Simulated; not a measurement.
Input (lattice in Å, positions in fractions of it; a bare `kind: paw` takes the build's default datasets)
```yaml
crystal:
  lattice:
    - [1.74782501, -0.95214738, 5.10113284]
    - [0.09485705, 1.84940862, 5.06056198]
    - [-1.5814204, -0.96560445, 5.04529215]
  atoms:
    - { symbol: Yb, position: [0.787299, 0.630739, 0.070156], spin: 1.0 }
    - { symbol: Ga, position: [1.239455, 1.173299, 0.588701] }
    - { symbol: "N", position: [0.989663, 0.870968, 0.313863] }
    - { symbol: "N", position: [0.539358, 0.401423, -0.147895] }
kpoints:
  mp_grid: { grid: [3, 3, 3] }
hamiltonian:
  xc: pbe
  pseudopotentials: { kind: paw }
  hubbard: { sites: [{ species: Yb, l: f, u_eff: 6.0 }] }
scf:
  occupations: { method: fermi_dirac, width: 0.15 }
output:
  forces: true
  stress: true
magnetization:
  spin_polarized: true
```

Computed with PBE+U, plane waves, PAW datasets (generated soft set 1) in a development build.

(1) Does this run converge?

## Answers

(1) Yes, in 67 iterations. It ends with a net moment of 0.79 μB.

The cell is a model and need not be the structure known for this compound. With an open f shell the self-consistent state may not be the lowest one.
